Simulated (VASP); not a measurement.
Runs of VASP 6.6.1 on Ni5C2. The cell holds a slab with vacuum, 7 atoms: a = 2.492 Å, b = 2.492 Å, c = 23.336 Å, α = 90.00°, β = 90.00°, γ = 120.00°. The cell was built by a generator and needn't be a form met in nature.

```csv
level,potentials or basis,gap on the mesh (eV),moment (μB),largest force (eV/Å)
PBE+TS,"VASP PAW PBE potentials, release 64 (Ni, C)",none,3.33,0.45
PBE+D4,"VASP PAW PBE potentials, release 64 (Ni, C)",none,3.33,0.25
PBE+D3(BJ),"VASP PAW PBE potentials, release 64 (Ni, C)",none,3.33,0.25
LDA,"VASP PAW LDA potentials, release 64 (Ni, C)",none,2.83,0.74
PBE,"VASP PAW PBE potentials, release 64 (Ni, C)",none,3.33,(a)
```

Alike in all rows: task single point; spin collinear, ferromagnetic start; cell as given; k mesh 12 × 12 × 1; cutoff (eV) 520; smearing fermi-dirac 0.05 eV.

Fill in the values left out.

(a) 0.17.

Caveats: atom-pairwise D2, TS and ULG terms overbind metals (some runs).

A k mesh can miss the band edges.

A gap of «none» marks a metal or a gap under the smearing width.

Not every run made on this cell is shown here.

Time and hardware: 5 timed runs behind this (inputs of 7 atoms) took 5.8 to 7 min of wall time each (median 6.5 min), on one MPI rank of Intel Xeon 6975P-C (Granite Rapids). Among them: LDA single point, 5.8 min; PBE+D3(BJ) single point, 6.6 min. Each time covers all that its run computed. The hosts were shared with other jobs.
